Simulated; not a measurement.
**The perfect zigzag BAs nanoribbon (N = 4, bare edges)**

Wanted: the relaxed geometry and the bands of the zigzag BAs nanoribbon (N = 4, bare edges).

Main program and level: unnamed code; DFT PBE, plane waves, PAW; relaxation of a wire's period, in the first sound run; inputs show where later runs differ.

## (1) The structure

The cell holds 8 atoms: 4 B and 4 As. Its edges and angles: a = 16.800 Å, b = 7.000 Å, c = 3.395 Å, α = 90.0°, β = 90.0°, γ = 90.0°. Vacuum lies along a and b. The structure's axis is c.

## (2) The relaxed wire

Band widths follow the bond lengths, so the wire is relaxed first. The atoms and the third cell vector are free; the box across stays fixed as vacuum. Moments are seeded so that a magnetic state can form if it lies lower. A Fermi-Dirac smearing is set since the result may be a metal. The pressure printed is a third of the stress's trace over the whole box, vacuum included; only the stress along the axis is relaxed.

Contents of input.yaml:

```yaml
crystal:
  lattice:
    - [16.8, 0.0, 0.0]
    - [0.0, 7.0, 0.0]
    - [0.0, 0.0, 3.3948195828]
  atoms:
    - { symbol: B, position: [0.208333333, 0.5, 0.0], spin: 0.5 }
    - { symbol: As, position: [0.441666667, 0.5, 0.0] }
    - { symbol: B, position: [0.558333333, 0.5, 0.0] }
    - { symbol: As, position: [0.791666667, 0.5, 0.0], spin: -0.5 }
    - { symbol: As, position: [0.266666667, 0.5, 0.5] }
    - { symbol: B, position: [0.383333333, 0.5, 0.5] }
    - { symbol: As, position: [0.616666667, 0.5, 0.5] }
    - { symbol: B, position: [0.733333333, 0.5, 0.5] }
magnetization:
  spin_polarized: true
kpoints:
  mp_grid: { grid: [1, 1, 24] }
scf:
  occupations: { method: fermi_dirac, width: 0.05 }
hamiltonian:
  xc: pbe
relax:
  cell: { fix: [a, b, alpha, beta, gamma] }
  max_steps: 60
```

The run is started by

```bash
$ dft run input.yaml --threads 8 --pin off --max-ram 16384MiB --backend cpu --events-out ev --progress --plain --runs-dir out
```

Numbers of over 12 decimals in the logs are rounded to 6 here.

Output:

```text
Engine: dft, aarch64-unknown-linux-gnu
Pseudopotentials: kind: paw
Pseudopotential: B, paw, valence charge 3, recommended cutoff 420 eV (normal), B.paw
Pseudopotential: As, paw, valence charge 15, recommended cutoff 420 eV (normal), As.paw
Functional definition: PBE
  parameter kappa = 0.804
  parameter beta = 0.066725
  exchange = pbe_x(kappa = kappa, mu = beta*pi^2/3)
  correlation = pbe_c(beta = beta)
Crystal: 8 atoms, lattice volume = 399.231 Å³
Basis set: ecut = 420 eV, 7789 PW (Γ), exchange–correlation on 240×96×48 points (8 copies of the dense FFT grid, shifted against one another)
Bands: 45, of which v1, the nominal top of the filled ones, is band 36 counted from 1 (35 counted from 0)
Symmetry: 4 space group operations
Space group: Pmm2 (ITA 25), of the structure as read, at distance tolerance 7.4e-5 Å
Magnetic group: BNS 25.57 (UNI 155), of the structure as read, at distance tolerance 7.4e-5 Å
k-points: 13 of 24
Non-local potential: B, projectors of the file, l = 0: 2, l = 1: 2, l = 2: 1
Non-local potential: As, projectors of the file, l = 0: 2, l = 1: 2, l = 2: 3, l = 3: 1
PAW form: soft (Blöchl's): semilocal exchange-correlation on the pseudo side does not see the compensation charge
PAW one-centre angular grid: B, 110 points (default); XC on 64 Gauss nodes
PAW one-centre angular grid: As, 590 points (default); XC on 64 Gauss nodes
Initial density: superposition of atomic densities (neutral atoms: chi_scale 0, normalization atom)
Starting moments: Σ|m| = 1 μB on 2 of 8 sites
Starting magnetic order: compensated ferrimagnet; no operation exchanges its spin sublattices
Initial wavefunctions: pseudopotential atomic-orbital guess
Functional: x = pbe(κ = 0.804, μ = 0.219515), c = pbe(β = 0.066725)
SCF iter   1: F=—  HF=-20044.397202 eV  |F-HF|=—  |Δ(HF+E_count)|=         —  Δρ=2.21e-2 (↑2.17e-2 ↓2.21e-2)  dr2=9.63e0  dr2_m=3.81e-1  M=0.752 μB ∫|m|=0.834 μB  β_m=0.30  ethr=3.10e-3  ⟨swp⟩=6.5  Hψ=4579  notcnv=0  defer=2
preconditioner: auto → LDOS  [metal: Δε(μ)=0.027 eV  Ē_g=9.186 eV  σ=0.050 eV  W_gap=0.13  n_scr=48 (ndim 8)  ℏωp=10.5 eV  f_vac=0.539  D(μ)=2.96/eV (n_scr^D=12)]
spin=Collinear: LDOS preconditioning applied to the charge; magnetization (m = ρ↑ − ρ↓) channel mixes plain (no charge-response kernel on spin).
SCF iter   2: F=—  HF=-20042.524274 eV  |F-HF|=—  |Δ(HF+E_count)|=    1.87e0  Δρ=1.30e-2 (↑1.29e-2 ↓1.30e-2)  dr2=2.38e0  dr2_m=2.05e-1  M=0.773 μB ∫|m|=0.934 μB  β_m=0.30  ethr=3.10e-3  ⟨swp⟩=3.0  Hψ=2015  notcnv=0  defer=46
SCF iter   3: F=—  HF=-20042.039098 eV  |F-HF|=—  |Δ(HF+E_count)|=   4.85e-1  Δρ=7.80e-3 (↑7.80e-3 ↓7.27e-3)  dr2=6.17e-1  dr2_m=1.18e-1  M=0.803 μB ∫|m|=1.079 μB  β_m=0.30  ethr=3.10e-3  ⟨swp⟩=3.6  Hψ=2041  notcnv=0  defer=46
SCF iter   4: F=—  HF=-20041.982353 eV  |F-HF|=—  |Δ(HF+E_count)|=   5.67e-2  Δρ=4.53e-3 (↑4.53e-3 ↓4.21e-3)  dr2=5.89e-2  dr2_m=6.06e-2  M=0.798 μB ∫|m|=1.095 μB  β_m=0.30  ethr=8.56e-4  ⟨swp⟩=3.4  Hψ=1854  notcnv=0  defer=59
SCF iter   5: F=—  HF=-20042.010430 eV  |F-HF|=—  |Δ(HF+E_count)|=   2.81e-2  Δρ=3.21e-3 (↑3.21e-3 ↓2.92e-3)  dr2=1.32e-2  dr2_m=3.23e-2  M=0.800 μB ∫|m|=1.114 μB  β_m=0.30  ethr=8.18e-5  ⟨swp⟩=2.3  Hψ=1721  notcnv=0  defer=59
SCF iter   6: F=—  HF=-20042.028824 eV  |F-HF|=—  |Δ(HF+E_count)|=   1.84e-2  Δρ=2.29e-3 (↑2.29e-3 ↓2.08e-3)  dr2=3.06e-3  dr2_m=1.72e-2  M=0.801 μB ∫|m|=1.127 μB  β_m=0.30  ethr=1.84e-5  ⟨swp⟩=2.2  Hψ=1565  notcnv=0  defer=59
SCF iter   7: F=—  HF=-20042.039756 eV  |F-HF|=—  |Δ(HF+E_count)|=   1.09e-2  Δρ=1.65e-3 (↑1.65e-3 ↓1.54e-3)  dr2=9.95e-4  dr2_m=9.22e-3  M=0.801 μB ∫|m|=1.138 μB  β_m=0.30  ethr=4.25e-6  ⟨swp⟩=2.0  Hψ=1519  notcnv=0  defer=59
Mixer restart at iter 7: flushing history
spin-set hold released at iteration 7 (site moments contracting): the magnetisation degrees of freedom join the quasi-Newton model from the next iteration; the mixer history was flushed
SCF iter   8: F=—  HF=-20042.046576 eV  |F-HF|=—  |Δ(HF+E_count)|=   6.82e-3  Δρ=1.25e-3 (↑1.25e-3 ↓1.12e-3)  dr2=1.13e-3  dr2_m=5.07e-3  M=0.802 μB ∫|m|=1.150 μB  β_m=0.65  ethr=1.38e-6  ⟨swp⟩=2.0  Hψ=1484  notcnv=0  defer=59
SCF iter   9: F=—  HF=-20042.055626 eV  |F-HF|=—  |Δ(HF+E_count)|=   9.05e-3  Δρ=1.36e-4 (↑1.36e-4 ↓1.06e-4)  dr2=2.22e-4  dr2_m=3.93e-5  M=0.797 μB ∫|m|=1.184 μB  β_m=0.81  ethr=1.38e-6  ⟨swp⟩=3.0  Hψ=1907  notcnv=0  defer=59
SCF iter  10: F=—  HF=-20042.055682 eV  |F-HF|=—  |Δ(HF+E_count)|=   5.64e-5  Δρ=4.78e-5 (↑4.78e-5 ↓2.95e-5)  dr2=3.99e-5  dr2_m=3.77e-6  M=0.795 μB ∫|m|=1.190 μB  β_m=0.78  ethr=3.08e-7  ⟨swp⟩=2.0  Hψ=1493  notcnv=0  defer=59
SCF iter  11: F=—  HF=-20042.055757 eV  |F-HF|=—  |Δ(HF+E_count)|=   7.51e-5  Δρ=1.63e-5 (↑1.63e-5 ↓1.60e-5)  dr2=6.26e-6  dr2_m=6.30e-7  M=0.793 μB ∫|m|=1.191 μB  β_m=0.75  ethr=5.54e-8  ⟨swp⟩=2.4  Hψ=1784  notcnv=0  defer=59
SCF iter  12: F=—  HF=-20042.055758 eV  |F-HF|=—  |Δ(HF+E_count)|=   1.04e-6  Δρ=7.74e-6 (↑7.74e-6 ↓5.95e-6)  dr2=6.04e-7  dr2_m=1.29e-7  M=0.793 μB ∫|m|=1.193 μB  β_m=0.78  ethr=8.69e-9  ⟨swp⟩=2.0  Hψ=1495  notcnv=0  defer=59
SCF iter  13: F=—  HF=-20042.055758 eV  |F-HF|=—  |Δ(HF+E_count)|=   2.84e-7  Δρ=3.21e-6 (↑3.21e-6 ↓2.73e-6)  dr2=1.34e-7  dr2_m=2.27e-8  M=0.793 μB ∫|m|=1.193 μB  β_m=0.76  ethr=8.38e-10  ⟨swp⟩=2.2  Hψ=1558  notcnv=0  defer=59
SCF iter  14: F=—  HF=-20042.055758 eV  |F-HF|=—  |Δ(HF+E_count)|=   4.04e-8  Δρ=1.22e-6 (↑9.65e-7 ↓1.22e-6)  dr2=6.94e-9  dr2_m=3.85e-9  M=0.793 μB ∫|m|=1.193 μB  β_m=0.74  ethr=1.39e-10  ⟨swp⟩=4.3  Hψ=3519  notcnv=0
SCF iter  15: F=—  HF=-20042.055758 eV  |F-HF|=—  |Δ(HF+E_count)|=   1.02e-8  Δρ=5.16e-7 (↑5.16e-7 ↓4.27e-7)  dr2=4.70e-10  dr2_m=7.78e-10  M=0.793 μB ∫|m|=1.194 μB  β_m=0.87  ethr=9.64e-12  ⟨swp⟩=3.3  Hψ=3105  notcnv=0
SCF iter  16: F=-20042.055758 eV  HF=-20042.055758 eV  |F-HF|=2.44e-10  |Δ(HF+E_count)|=   2.49e-9  Δρ=1.95e-7 (↑1.51e-7 ↓1.95e-7)  dr2=3.50e-10  dr2_m=8.39e-11  M=0.793 μB ∫|m|=1.194 μB  ethr=1.00e-12  ⟨swp⟩=3.0  Hψ=2626  notcnv=0
SCF 1 converged in 16 iterations: F = -20042.055758 eV  dr2 = 3.50e-10
  greatest PAW one-centre occupation: 0.999 electrons in one spin orbital (limit 2), on the As atom at site 3 (counted from 0), in its partial waves of l = 2
relax step   1: F+E_penalty+E_count = -20042.05575845 eV  Δ(F+E_penalty+E_count) = +0.000e0 eV  max|allowed force component| = 1.170e0 eV/Å  Δτ_max = 0.0000 Å  P = +0.047 GPa  Ω = 399.231 Å³  fix = [a, b, alpha, beta, gamma]  reactions: a +0.790, b +0.383 GPa  (16 SCF iters, dr2 threshold 1.00e-7 eV, accepted)
Crystal: 8 atoms, lattice volume = 393.393 Å³
[...]
SCF iter   6: F=-20042.169049 eV  HF=-20042.169049 eV  |F-HF|=4.07e-7  |Δ(HF+E_count)|=   1.98e-6  Δρ=7.46e-6 (↑7.46e-6 ↓7.20e-6)  dr2=1.17e-7  dr2_m=1.75e-7  M=0.862 μB ∫|m|=1.074 μB  β_m=0.78  ethr=1.11e-9  ⟨swp⟩=4.5  Hψ=3572  notcnv=0
iter 7 did not close the SCF: its close was put off for a magnetic moment that had not settled (scf_convergence_deferred on its scf_iter line)
SCF iter   7: F=-20042.169049 eV  HF=-20042.169049 eV  |F-HF|=5.90e-8  |Δ(HF+E_count)|=   5.71e-7  Δρ=3.36e-6 (↑3.36e-6 ↓2.23e-6)  dr2=1.10e-7  dr2_m=2.46e-8  M=0.863 μB ∫|m|=1.074 μB  β_m=0.87  ethr=1.63e-10  ⟨swp⟩=2.0  Hψ=3961  notcnv=0
SCF iter   8: F=-20042.169049 eV  HF=-20042.169049 eV  |F-HF|=1.07e-8  |Δ(HF+E_count)|=   4.36e-8  Δρ=9.51e-7 (↑9.51e-7 ↓9.11e-7)  dr2=1.42e-8  dr2_m=2.22e-9  M=0.863 μB ∫|m|=1.075 μB  ethr=1.52e-10  ⟨swp⟩=1.8  Hψ=3508  notcnv=0
the starting moments, 1 μB in size (2 sites), cancel, and the state that the SCF closed on does not: its net magnetisation is 8.7e-1 μB in size, over 0.1 of its absolute magnetisation of 1.0e0 μB.
SCF 3 converged in 8 iterations: F = -20042.169049 eV  dr2 = 1.42e-8
relax step   3: F+E_penalty+E_count = -20042.16904925 eV  Δ(F+E_penalty+E_count) = -1.658e-2 eV  max|allowed force component| = 1.689e-1 eV/Å  Δτ_max = 0.0399 Å  P = +0.131 GPa  Ω = 394.779 Å³  energy of the carried Pulay correction = +7.411e-4 eV  fix = [a, b, alpha, beta, gamma]  reactions: a +0.005, b +0.387 GPa  (8 SCF iters, dr2 threshold 8.00e-7 eV, accepted)
[...]
relax step   4: F+E_penalty+E_count = -20042.17006967 eV  Δ(F+E_penalty+E_count) = -1.020e-3 eV  max|allowed force component| = 1.216e-2 eV/Å  Δτ_max = 0.0068 Å  P = +0.131 GPa  Ω = 395.062 Å³  energy of the carried Pulay correction = +6.937e-4 eV  fix = [a, b, alpha, beta, gamma]  reactions: a +0.009, b +0.387 GPa  (7 SCF iters, dr2 threshold 8.00e-7 eV, accepted)
[...]
relax step   5: F+E_penalty+E_count = -20042.17007441 eV  Δ(F+E_penalty+E_count) = -4.743e-6 eV  max|allowed force component| = 5.384e-4 eV/Å  Δτ_max = 0.0007 Å  P = +0.133 GPa  Ω = 395.067 Å³  energy of the carried Pulay correction = +6.928e-4 eV  fix = [a, b, alpha, beta, gamma]  reactions: a +0.013, b +0.387 GPa  (5 SCF iters, dr2 threshold 9.23e-9 eV, accepted)
Initial wavefunctions: pseudopotential atomic-orbital guess (no wavefunctions were taken with the density)
iter 1 solved again at ethr=8.93e-8 eV; its pass at ethr=3.10e-3 eV (dr2=6.43e-5 eV) is discarded
SCF iter   1: F=—  HF=-20042.169399 eV  |F-HF|=—  |Δ(HF+E_count)|=         —  Δρ=5.97e-6 (↑5.97e-6 ↓5.78e-6)  dr2=5.99e-8  dr2_m=7.57e-10  M=0.853 μB ∫|m|=1.074 μB  β_m=0.30  ethr=8.93e-8  ⟨swp⟩=3.6  Hψ=7668  notcnv=0
preconditioner: auto → LDOS  [metal: Δε(μ)=0.017 eV  Ē_g=8.885 eV  σ=0.050 eV  W_gap=0.08  n_scr=48 (ndim 8)  ℏωp=10.6 eV  f_vac=0.565  D(μ)=1.87/eV (n_scr^D=6)]
spin=Collinear: LDOS preconditioning applied to the charge; magnetization (m = ρ↑ − ρ↓) channel mixes plain (no charge-response kernel on spin).
SCF iter   2: F=—  HF=-20042.169395 eV  |F-HF|=—  |Δ(HF+E_count)|=   4.34e-6  Δρ=4.23e-6 (↑4.23e-6 ↓4.09e-6)  dr2=2.97e-8  dr2_m=4.16e-10  M=0.853 μB ∫|m|=1.074 μB  β_m=0.51  ethr=8.31e-11  ⟨swp⟩=3.0  Hψ=2327  notcnv=0
SCF iter   3: F=—  HF=-20042.169395 eV  |F-HF|=—  |Δ(HF+E_count)|=   2.21e-7  Δρ=9.71e-7 (↑9.71e-7 ↓9.34e-7)  dr2=2.22e-9  dr2_m=3.44e-11  M=0.853 μB ∫|m|=1.074 μB  β_m=0.60  ethr=4.13e-11  ⟨swp⟩=2.0  Hψ=2090  notcnv=0
SCF iter   4: F=—  HF=-20042.169395 eV  |F-HF|=—  |Δ(HF+E_count)|=   1.24e-8  Δρ=1.31e-7 (↑1.29e-7 ↓1.31e-7)  dr2=1.27e-10  dr2_m=3.36e-12  M=0.853 μB ∫|m|=1.074 μB  β_m=0.58  ethr=3.09e-12  ⟨swp⟩=2.0  Hψ=1589  notcnv=0
SCF iter   5: F=-20042.169395 eV  HF=-20042.169395 eV  |F-HF|=1.82e-11  |Δ(HF+E_count)|=  1.49e-10  Δρ=4.29e-8 (↑4.29e-8 ↓3.65e-8)  dr2=2.55e-11  dr2_m=1.18e-12  M=0.853 μB ∫|m|=1.074 μB  ethr=1.00e-12  ⟨swp⟩=4.0  Hψ=3558  notcnv=0
the starting moments, 1 μB in size (2 sites), cancel, and the state that the SCF closed on does not: its net magnetisation is 8.6e-1 μB in size, over 0.1 of its absolute magnetisation of 1.0e0 μB.
SCF 6 converged in 5 iterations: F = -20042.169395 eV  dr2 = 2.55e-11
relax step   6: F+E_penalty+E_count = -20042.16939514 eV  Δ(F+E_penalty+E_count) = +6.793e-4 eV  max|allowed force component| = 5.575e-4 eV/Å  Δτ_max = 0.0000 Å  P = +0.131 GPa  Ω = 395.067 Å³  fix = [a, b, alpha, beta, gamma]  reactions: a +0.012, b +0.385 GPa  stress off target by 3.46e-3 GPa on what of the cell is left free  SCF on the basis re-selected at this cell (its energy is not comparable with the rows above)  (5 SCF iters)
basis re-selected at this cell: Δ(F+E_penalty+E_count) = +6.793e-4 eV, ΔP = -0.002 GPa vs the last step (what re-selecting the basis moved, of the pressure what is left beyond the Pulay correction that the steps carried, after the strain that the cell walked since its last selection, with what the two solves' SCF thresholds leave and, on support functions, any second-order correction that the steps lacked; it is no m [...]
SCF converged after 5 iterations
Magnetization: 0.8530 μB (36.4265 up, 35.5735 down)
Absolute magnetization: 1.0773 μB (∫|ρ↑−ρ↓|, with the PAW one-centre terms)
Spin contamination: 0.0848 ħ² per cell (⟨S²⟩ above its minimum at these occupations)
Per-site moments (μB) at R_I (Å): [(0.335354, 0.789922), (-0.000209869, 0.802533), (0.00256322, 0.806738), (-0.00877221, 0.828949), (0.00223899, 0.789922), (0.046577, 0.802533), (-0.00334511, 0.806738), (-0.00748463, 0.811344)]
Free energy (F): -20042.169395 eV
Harris-Foulkes:  -20042.169395 eV  (|F-HF|=1.82e-11)
Internal energy: -20042.154794 eV  (E = F + TS)
E sigma→0 (E₀):  -20042.162094 eV
Entropy (-TS):   -0.014601 eV (-1.825 meV/atom)
Fermi energy:    -0.999752 eV
--- Per-component energies (eV) ---
  E_band       = -1642.181380
  E_kinetic    = 591.893361
  E_local      = -19088.760864  (includes V_loc(G=0)·N_el)
  E_nonlocal   = -2629.797547
  E_hartree    = 9515.291538
  E_xc         = -436.647750
  E_vxc        = -457.742957  (∫ρ·V_xc dr)
  E_paw        = -7658.733589  (= ΣΔE_a)
  E_vpaw       = 911.643550  (= ΣTr[D̂ρ^β])
  E_aug_tail   = 0.000018  (compensation charges beyond the density's cutoff)
  E_ewald      = -335.399961
  E_smearing   = -0.014601  (= −TS)
  E_closure    = -0.000000  (closes the sum)
  Σ components = -20042.169395   (vs F -20042.169395, Δ=0.00e0)
--- Forces (eV/Å), atoms counted from 1 ---
  atom   1  B      0.00017475     0.00000000    -0.00000000
  atom   2  As    -0.00025145     0.00000000     0.00000000
  atom   3  B      0.00022442    -0.00000000    -0.00000000
  atom   4  As     0.00021949    -0.00000000    -0.00000000
  atom   5  As    -0.00015255     0.00000000     0.00000000
  atom   6  B     -0.00020340     0.00000000     0.00000000
  atom   7  As     0.00055462     0.00000000    -0.00000000
  atom   8  B     -0.00055627    -0.00000000     0.00000000
  max |Σ_I F_I| component: 9.62e-6 eV/Å
--- Stress (GPa, compression-positive) ---
        0.011542       0.000000      -0.000000
        0.000000       0.384807       0.000000
       -0.000000       0.000000      -0.003464
  P = ⅓ Tr σ = 0.1310 GPa (1.310 kbar)
--- Relaxed structure (5 steps of the walk, 5 accepted, 1 SCFs on fresh bases) ---
  F+E_penalty+E_count = -20042.16939514 eV   max|allowed force component| = 5.575e-4 eV/Å   (the final SCF, on the basis selected at the relaxed cell)
  cell:  # Å, volume = 395.0671 Å³
    - [16.8, 0, 0]
    - [0, 7.0, 0]
    - [0, 0, 3.359414]
  atoms:
    - { symbol: B, position: [0.208667, 0.500000, 0] }
    - { symbol: As, position: [0.440137, 0.500000, 0.0] }
    - { symbol: B, position: [0.556847, 0.500000, 0.0] }
    - { symbol: As, position: [0.799215, 0.500000, 0.0] }
    - { symbol: As, position: [0.263405, 0.500000, 0.500000] }
    - { symbol: B, position: [0.381704, 0.500000, 0.500000] }
    - { symbol: As, position: [0.616474, 0.500000, 0.500000] }
    - { symbol: B, position: [0.733551, 0.500000, 0.500000] }
```

It took 36 s on 8 threads of Arm Neoverse V1, shared host; peak memory 1.2 GiB; 4.6 min of CPU time.

The steps of the relaxation:

| step | energy less that of the first step (eV) | largest force component (eV/Å) | pressure (GPa) | volume (Å³) |
| --- | --- | --- | --- | --- |
| 1 | 0.0000 | 1.1701 | 0.05 | 399.23 |
| 2 | -0.0967 | 0.5063 | 0.15 | 393.39 |
| 3 | -0.1133 | 0.1689 | 0.13 | 394.78 |
| 4 | -0.1143 | 0.0122 | 0.13 | 395.06 |
| 5 | -0.1143 | 0.0005 | 0.13 | 395.07 |
| 6* | -0.1136 | 0.0006 | 0.13 | 395.07 |

Relaxation steps marked * repeat the geometry before them on a plane-wave basis chosen anew for their cell, so energy and pressure can jump there.

The run keeps the 4 symmetry operations that it works with, so distortions that break them were not tested.

```csv
cell as run,before,after,change
c (Å),3.395,3.359,-1.0 %
```

The atoms that moved most (Å, along periodic axes as changes of fractional coordinates times the final cell, across vacuum about the mean position):

```
atom      dx     dy     dz  length
 As4   0.127  0.000  0.000   0.127
 As5  -0.055  0.000  0.000   0.055
  B6  -0.027  0.000  0.000   0.027
 As2  -0.026  0.000  0.000   0.026
  B3  -0.025  0.000  0.000   0.025
  B1   0.006  0.000  0.000   0.006
```

This step gave:

```yaml
energy_at_zero_smearing: -20042.1621 eV
total_moment: 0.8530 μB
absolute_moment: 1.077 μB
cell_length_along_the_wire: 3.359 Å
```

Site moment by atom:

| atom | site moment (μB) |
| --- | --- |
| B1 | 0.335 |
| As2 | 0.000 |
| B3 | 0.003 |
| As4 | -0.009 |
| As5 | 0.002 |
| B6 | 0.047 |
| As7 | -0.003 |
| B8 | -0.007 |

The cell's length comes to 3.359 Å with an absolute moment of 1.08 μB a cell.

(Part 1 of 4 ends here.)

[Logs are printed without paths, hosts, clocks, repeated set-up lines and the standing remarks that a program may print on its own settings, such as how far it seeks lower states.]

[Hosts, paths, dates, database ids (printed as entryN), source tags and the programs' standing remarks are cut or masked in the printed files.]
